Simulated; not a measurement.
Computed with an electronic-structure code, DFT PBE, scalar-relativistic, plane waves, PAW. Settings: cutoff 420 eV, Γ-centred meshes spaced at most about 0.3 Å⁻¹ (2π included), Gaussian smearing. No spin polarisation.

These are static total energies at zero pressure.

Question: Which of these relaxed structures of Al₃InSb₄ is the lowest in energy?
A.

```
CELL_PARAMETERS angstrom
-3.16110 3.16110 6.31680
3.16110 -3.16110 6.31680
3.16110 3.16110 -6.31680
ATOMIC_POSITIONS crystal
Al 0.50000 0.50000 0.00000
Al 0.25000 0.75000 0.50000
Al 0.75000 0.25000 0.50000
In 0.00000 0.00000 0.00000
Sb 0.86843 0.86843 0.47805
Sb 0.39038 0.39038 0.52195
Sb 0.13157 0.60962 0.00000
Sb 0.60962 0.13157 0.00000
```

B.

```
CELL_PARAMETERS angstrom
4.45711 0.00000 0.00000
-2.22856 3.85997 0.00000
0.00000 0.00000 14.70358
ATOMIC_POSITIONS crystal
Al 0.66667 0.33333 0.25579
Al 0.66667 0.33333 0.74399
Al 0.33333 0.66667 0.50018
In 0.33333 0.66667 0.00192
Sb 0.66667 0.33333 0.44015
Sb 0.66667 0.33333 0.92716
Sb 0.33333 0.66667 0.19662
Sb 0.33333 0.66667 0.68439
```

Answer: A. The other, B, lies 18 meV/atom higher. Forms: A I-42m; B P3m1. Counting Sb atoms around Al and In (those within 1.25 times the shortest such distance or 1.15 times the sum of covalent radii): A has Al 4, In 4; B has Al 4, In 4. Both come from invented guesses. Shaken at random and relaxed again, A came back.

These runs have no spin–orbit coupling, which can matter for Sb. Cells without such a test can be saddle points. Some types were kept out of the candidates beforehand, so the set may lack a known form.
